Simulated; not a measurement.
An input:

```yaml
crystal:
  lattice:
    - [2.8373805348, 0.0, 0.0]
    - [-1.4186902674, 2.4572436234, 0.0]
    - [0.0, 0.0, 4.6082470229]
  atoms:
    - { symbol: Ag, position: [0.3333333333, 0.6666666667, 0.25] }
    - { symbol: Ag, position: [0.6666666667, 0.3333333333, 0.75] }
hamiltonian:
  xc: lda
  pseudopotentials:
    kind: paw
    paw:
      Ag: "pseudopotentials/Ag.paw"
basis:
  ecutwfc: 420
  fft_grid_basis: typed
kpoints:
  mp_grid: { grid: [21, 21, 11], shift: [0, 0, 0] }
magnetization:
  spin_polarized: false
scf:
  occupations: { method: fermi_dirac, width: 0.1 }
```

Output

```
Warning: the record states the generating functional pbe (its physics header spells it `PBE`), which answers neither for hamiltonian.xc's functional nor for the lda family's — results may be inconsistent (PPs are generated against a specific XC)
Engine: dft, x86_64-unknown-linux-gnu
Pseudopotentials: kind: paw
Pseudopotential: Ag, paw, valence charge 19, recommended cutoff 420 eV (normal) 
Functional definition: SPW92
  exchange = slater_x
  correlation = pw_c
Crystal: 2 atoms, lattice volume = 32.129 Å³
Basis set: ecut = 420 eV, 615 PW (Γ)
Bands: 23, of which v1, the nominal top of the filled ones, is band 19 counted from 1 (18 counted from 0)
Symmetry: 24 space group operations
Space group: P63/mmc (ITA 194), of the structure as read, at distance tolerance 3.2e-5 Å
k-points: 288 of 4851
Non-local potential: Ag, projectors of the file, l = 0: 3, l = 1: 2, l = 2: 2, l = 3: 1
PAW form: soft (Blöchl's): semilocal exchange-correlation on the pseudo side does not see the compensation charge
PAW frozen core: Ag, regenerated for the run's functional, and the local potential with it (the file was generated under x = pbe(κ = 0.804, μ = 0.2195149727645171), c = pbe(β = 0.06672455060314922))
PAW one-centre angular grid: Ag, 590 points (default); XC on 64 Gauss nodes
Initial density: superposition of atomic densities (neutral atoms: chi_scale 0, normalization atom), corrected by the library's trained network
Initial wavefunctions: pseudopotential atomic-orbital guess
Functional: x = slater, c = lda
SCF iter   1: F=—  HF=-14916.314734 eV  |F-HF|=—  |Δ(HF+E_count)|=         —  Δρ=1.42e-2  dr2=5.35e-2  ethr=1.77e-3  ⟨swp⟩=4.4  Hψ=24210  notcnv=0
SCF iter   2: F=—  HF=-14916.299978 eV  |F-HF|=—  |Δ(HF+E_count)|=   1.48e-2  Δρ=4.50e-3  dr2=3.81e-3  ethr=1.41e-4  ⟨swp⟩=2.5  Hψ=12332  notcnv=0
SCF iter   3: F=—  HF=-14916.298801 eV  |F-HF|=—  |Δ(HF+E_count)|=   1.18e-3  Δρ=1.73e-3  dr2=3.06e-4  ethr=1.00e-5  ⟨swp⟩=2.1  Hψ=8481  notcnv=0  defer=4
SCF iter   4: F=—  HF=-14916.298736 eV  |F-HF|=—  |Δ(HF+E_count)|=   6.53e-5  Δρ=1.53e-4  dr2=3.54e-6  ethr=8.05e-7  ⟨swp⟩=2.9  Hψ=12830  notcnv=0  defer=4
SCF iter   5: F=—  HF=-14916.298742 eV  |F-HF|=—  |Δ(HF+E_count)|=   6.24e-6  Δρ=2.12e-5  dr2=1.38e-7  ethr=9.33e-9  ⟨swp⟩=2.2  Hψ=10695  notcnv=0  defer=4
SCF iter   6: F=-14916.298742 eV  HF=-14916.298742 eV  |F-HF|=1.29e-9  |Δ(HF+E_count)|=   2.27e-8  Δρ=3.75e-6  dr2=3.50e-9  ethr=2.63e-10  ⟨swp⟩=2.0  Hψ=13263  notcnv=0
SCF 1 converged in 6 iterations: F = -14916.298742 eV  dr2 = 3.50e-9
SCF converged after 6 iterations
Free energy (F): -14916.298742 eV
Harris-Foulkes:  -14916.298742 eV  (|F-HF|=1.29e-9)
Internal energy: -14916.278331 eV  (E = F + TS)
E sigma→0 (E₀):  -14916.288537 eV
Entropy (-TS):   -0.020411 eV (-10.205 meV/atom)
Fermi energy:    18.383583 eV
--- Per-component energies (eV) ---
  E_band       = -433.950639
  E_kinetic    = 1056.652521
  E_local      = -4209.439090  (includes V_loc(G=0)·N_el)
  E_nonlocal   = 172.422674
  E_hartree    = 1921.429435
  E_xc         = -368.598048
  E_vxc        = -470.827915  (∫ρ·V_xc dr)
  E_paw        = -7540.135917  (= ΣΔE_a)
  E_vpaw       = -825.621370  (= ΣTr[D̂ρ^β])
  E_aug_tail   = 0.000484  (compensation charges beyond the density's cutoff)
  E_ewald      = -5950.060006
  E_core_change = 1.449615  (= ΣΔE_core)
  E_smearing   = -0.020411  (= −TS)
  E_closure    = -0.000000  (closes the sum)
  Σ components = -14916.298742   (vs F -14916.298742, Δ=0.00e0)
```

Time and hardware: the run behind this (2 atoms in its input) took 1.5 s of wall time on 2 threads (processor not recorded). The program was a development build.
